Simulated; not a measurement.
These are results of an electronic-structure code, DFT PBE, scalar-relativistic, plane waves, PAW, not measurements. All cells share a 420 eV cutoff and Γ-centred k meshes spaced at most about 0.3 Å⁻¹ (about 0.25 or finer for metals, 2π included). Spin is collinear in cells that carry moments; the others ran without spin or lost their moments.

Each guess is relaxed in cell and atoms at zero pressure, on a coarse mesh first where it starts far from rest and then on a converged one. The steps can't lower the symmetry of the start, but it can rise. Energies are static (0 K, no zero-point motion).

Two unrelaxed guesses for NbSnTe4:

A.

```yaml
crystal:
  lattice:
    - [4.40925, 0.00000, 0.00000]
    - [0.00000, 4.40925, 0.00000]
    - [0.00000, 0.00000, 7.59995]
  atoms:
    - { symbol: Nb, position: [0.00000, 0.00000, 0.00000] }
    - { symbol: Sn, position: [0.50000, 0.50000, 0.50000] }
    - { symbol: Te, position: [0.50000, 0.00000, 0.00000] }
    - { symbol: Te, position: [0.00000, 0.50000, 0.00000] }
    - { symbol: Te, position: [0.00000, 0.00000, 0.27700] }
    - { symbol: Te, position: [0.00000, 0.00000, 0.72300] }
```

B.

```yaml
crystal:
  lattice:
    - [6.62309, 0.00000, 0.00000]
    - [0.00000, 6.62309, 0.00000]
    - [0.00000, 0.00000, 4.40340]
  atoms:
    - { symbol: Nb, position: [0.50000, 0.50000, 0.50000] }
    - { symbol: Sn, position: [0.00000, 0.00000, 0.00000] }
    - { symbol: Te, position: [0.50000, 0.50000, 0.00000] }
    - { symbol: Te, position: [0.00000, 0.50000, 0.00000] }
    - { symbol: Te, position: [0.50000, 0.00000, 0.00000] }
    - { symbol: Te, position: [0.00000, 0.00000, 0.50000] }
```

Question: Do they relax into the same structure? If not, which is lower?

Answer: No. A ends lower, by 0.35 eV/atom. A: P4/mmm at 24.6 Å³/atom → P4/mmm at 40.5 Å³/atom; B: P4/mmm at 32.2 Å³/atom → P4/mmm at 35.5 Å³/atom. Counting Te atoms around Nb and Sn (those within 1.25 times the shortest such distance or 1.15 times the sum of covalent radii, 1.27 where that leaves under three; a plus sign parts nearer from farther groups; the shortest distance is added where it exceeds 1.18 times the sum of covalent radii), the end of A has Nb 4+2, Sn 8 from 4.0 Å and the end of B has Nb 2, Sn 6. End of A. Conventional cell: a = 5.201 Å, c = 8.989 Å. Nb is surrounded by 4 Te at 2.60 Å and 2 Te at 2.88 Å; around Sn lie 8 Te at 4.02 Å (long against covalent radii, as for large ions); Te on a site of symmetry mmm has 2 Nb at 2.60 Å; 1 more site not described. End of B. Conventional cell: a = 6.097 Å, c = 5.735 Å. Nb has 2 Te at 2.87 Å; Sn is surrounded by 2 Te at 2.87 Å and 4 Te at 3.05 Å; Te on a site of symmetry 4/mmm is surrounded by 2 Nb at 2.87 Å and 4 Te at 3.05 Å; 2 more sites not described.

Ends held by symmetry can be saddle points. Neither end is the lowest form computed: that has space group P4/mmm (No. 123) and lies 0.41 eV/atom below the better end. Even the lowest of the cells shown lies +0.32 eV/atom against the elements. Spin–orbit coupling, which can matter for Te, is left out. The magnetic state reached may not be the lowest. Some types were kept out of the candidates beforehand, so the set may lack a known form.
